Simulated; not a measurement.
An input:

```yaml
crystal:
  lattice:
    - [5.9398638132, 0.0, 0.0]
    - [0.0, 5.9398638132, 0.0]
    - [0.0, 0.0, 5.9398638132]
  atoms:
    - { symbol: Sb, position: [1.0, 1.0, 0.0] }
    - { symbol: Sb, position: [0.5, 0.5, 0.5] }
    - { symbol: Sb, position: [0.25, 1.0, 0.5] }
    - { symbol: Sb, position: [0.75, 1.0, 0.5] }
    - { symbol: Sb, position: [0.5, 0.25, 0.0] }
    - { symbol: Sb, position: [0.5, 0.75, 0.0] }
    - { symbol: Sb, position: [0.0, 0.5, 0.25] }
    - { symbol: Sb, position: [0.0, 0.5, 0.75] }
hamiltonian:
  xc: lda
  pseudopotentials:
    kind: paw
    paw:
      Sb: "pseudopotentials/Sb.paw"
basis:
  ecutwfc: 420
  fft_grid_basis: typed
kpoints:
  mp_grid: { grid: [6, 6, 6], shift: [0, 0, 0] }
magnetization:
  spin_polarized: false
scf:
  occupations: { method: fermi_dirac, width: 0.1 }
```

and its output:

```
Warning: the record states the generating functional pbe (its physics header spells it `PBE`), which answers neither for hamiltonian.xc's functional nor for the lda family's — results may be inconsistent (PPs are generated against a specific XC)
Engine: dft, x86_64-unknown-linux-gnu
Pseudopotentials: kind: paw
Pseudopotential: Sb, paw, valence charge 15, recommended cutoff 420 eV (normal) 
Functional definition: SPW92
  exchange = slater_x
  correlation = pw_c
Crystal: 8 atoms, lattice volume = 209.570 Å³
Basis set: ecut = 420 eV, 4067 PW (Γ)
Bands: 68, of which v1, the nominal top of the filled ones, is band 60 counted from 1 (59 counted from 0)
Symmetry: 48 space group operations
Space group: Pm-3n (ITA 223), of the structure as read, at distance tolerance 5.9e-5 Å
k-points: 20 of 216
Non-local potential: Sb, projectors of the file, l = 0: 2, l = 1: 2, l = 2: 2, l = 3: 2
PAW form: soft (Blöchl's): semilocal exchange-correlation on the pseudo side does not see the compensation charge
PAW frozen core: Sb, regenerated for the run's functional, and the local potential with it (the file was generated under x = pbe(κ = 0.804, μ = 0.2195149727645171), c = pbe(β = 0.06672455060314922))
PAW one-centre angular grid: Sb, 590 points (default); XC on 64 Gauss nodes
Initial density: superposition of atomic densities (neutral atoms: chi_scale 0, normalization atom), corrected by the library's trained network
Initial wavefunctions: pseudopotential atomic-orbital guess
Functional: x = slater, c = lda
SCF iter   1: F=—  HF=-50683.810194 eV  |F-HF|=—  |Δ(HF+E_count)|=         —  Δρ=6.92e-3  dr2=4.23e-2  ethr=1.77e-3  ⟨swp⟩=9.6  Hψ=12570  notcnv=0  defer=20
automatic band count: the SCF goes on with 76 bands, as 68 were too few: the levels above may hold too much charge
SCF iter   2: F=—  HF=-50683.794491 eV  |F-HF|=—  |Δ(HF+E_count)|=   1.57e-2  Δρ=3.82e-3  dr2=1.40e-2  ethr=3.52e-5  ⟨swp⟩=1.9  Hψ=2423  notcnv=0  defer=23
SCF iter   3: F=—  HF=-50683.789130 eV  |F-HF|=—  |Δ(HF+E_count)|=   5.36e-3  Δρ=5.16e-4  dr2=7.63e-4  ethr=1.17e-5  ⟨swp⟩=2.0  Hψ=2272  notcnv=0  defer=23
SCF iter   4: F=—  HF=-50683.789013 eV  |F-HF|=—  |Δ(HF+E_count)|=   1.17e-4  Δρ=4.36e-4  dr2=1.89e-4  ethr=6.36e-7  ⟨swp⟩=2.0  Hψ=2692  notcnv=0  defer=23
SCF iter   5: F=—  HF=-50683.788818 eV  |F-HF|=—  |Δ(HF+E_count)|=   1.95e-4  Δρ=6.05e-5  dr2=4.47e-6  ethr=1.58e-7  ⟨swp⟩=2.0  Hψ=2687  notcnv=0  defer=23
SCF iter   6: F=—  HF=-50683.788809 eV  |F-HF|=—  |Δ(HF+E_count)|=   9.13e-6  Δρ=1.65e-5  dr2=8.89e-7  ethr=3.72e-9  ⟨swp⟩=2.0  Hψ=2679  notcnv=0  defer=23
SCF iter   7: F=-50683.788809 eV  HF=-50683.788809 eV  |F-HF|=3.99e-8  |Δ(HF+E_count)|=   3.17e-7  Δρ=4.26e-6  dr2=5.48e-8  ethr=8.33e-11  ⟨swp⟩=1.7  Hψ=4353  notcnv=0
SCF 1 converged in 7 iterations: F = -50683.788809 eV  dr2 = 5.48e-8
SCF converged after 7 iterations
Free energy (F): -50683.788809 eV
Harris-Foulkes:  -50683.788809 eV  (|F-HF|=3.99e-8)
Internal energy: -50683.596109 eV  (E = F + TS)
E sigma→0 (E₀):  -50683.692459 eV
Entropy (-TS):   -0.192699 eV (-24.087 meV/atom)
Fermi energy:    11.829858 eV
--- Per-component energies (eV) ---
  E_band       = -1136.210769
  E_kinetic    = 1669.273918
  E_local      = -11392.896942  (includes V_loc(G=0)·N_el)
  E_nonlocal   = 2925.764420
  E_hartree    = 5197.193894
  E_xc         = -1107.080974
  E_vxc        = -783.699427  (∫ρ·V_xc dr)
  E_paw        = -35405.537493  (= ΣΔE_a)
  E_vpaw       = -3949.014532  (= ΣTr[D̂ρ^β])
  E_aug_tail   = -0.000016  (compensation charges beyond the density's cutoff)
  E_ewald      = -12574.783505
  E_core_change = 4.470588  (= ΣΔE_core)
  E_smearing   = -0.192699  (= −TS)
  E_closure    = -0.000000  (closes the sum)
  Σ components = -50683.788809   (vs F -50683.788809, Δ=0.00e0)
```

The run behind this (8 atoms in its input) took 13 s of wall time on 2 threads (processor not recorded). The program was a development build.
